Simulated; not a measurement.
**One structure, 3 elements: Be3Mo, Sr3Mo, Ba3Mo**

Plane-wave DFT with scalar-relativistic PAW potentials, cutoff 420 eV, Γ-centred meshes chosen by cell and gap, Gaussian smearing with energies taken to zero width. Every cell was relaxed (cell and atoms) in a run of its own, within the symmetry of its start. Functional: PBE.

All members share space group Pm-3m and the same sites; only the element on one set of sites changes (Be, Sr, Ba). Members needn't be the stable form of their composition. Energies over the elements, where given, are against the elements' standard states in the same functional (H₂, N₂, O₂ and halogens uncorrected, Hg as a solid). The first member:

Space group Pm-3m (No. 221). a = 3.428 Å, b = 3.428 Å, c = 3.428 Å, α = 90.00°, β = 90.00°, γ = 90.00°
```
atom site symmetry x y z
  Be    3c    4/mm.m  0.5000  0.5000  0.0000
  Mo    1a m-3m  0.0000  0.0000  0.0000
```

| compound | V (Å³/atom) | a (Å) | energy over elements (eV/atom) |
| --- | --- | --- | --- |
| Be3Mo | 10.07 | 3.428 | -0.209 |
| Ba3Mo | 37.78 | 5.326 | 1.064 |

**Question.** Predict the member with Sr.

**Answer.** V (Å³/atom) 35.14, a (Å) 5.199, energy over elements (eV/atom) 1.030. Interpolating linearly in period between Be and Ba would give 30.85 Å³/atom (12.2 % too small), with 0.746 eV/atom over the elements. Over the whole series the volume grows at each step down the group; all are metallic on the mesh; binding against the elements weakens.

Spin-orbit coupling is left out, which matters for the bands of heavy elements.

Time and hardware: 8 timed runs behind this needed 2.9 to 44 s of wall time each (median 6.3 s), on one thread of Arm Neoverse V1 or Arm Neoverse V2 (where recorded). Launch command of the longest: `dft run input.yaml --threads 1 --pin off --max-ram 2560MiB --backend cpu --events-out ev --progress --plain --runs-dir out`. Some hosts were shared with other jobs. The program was a development build.
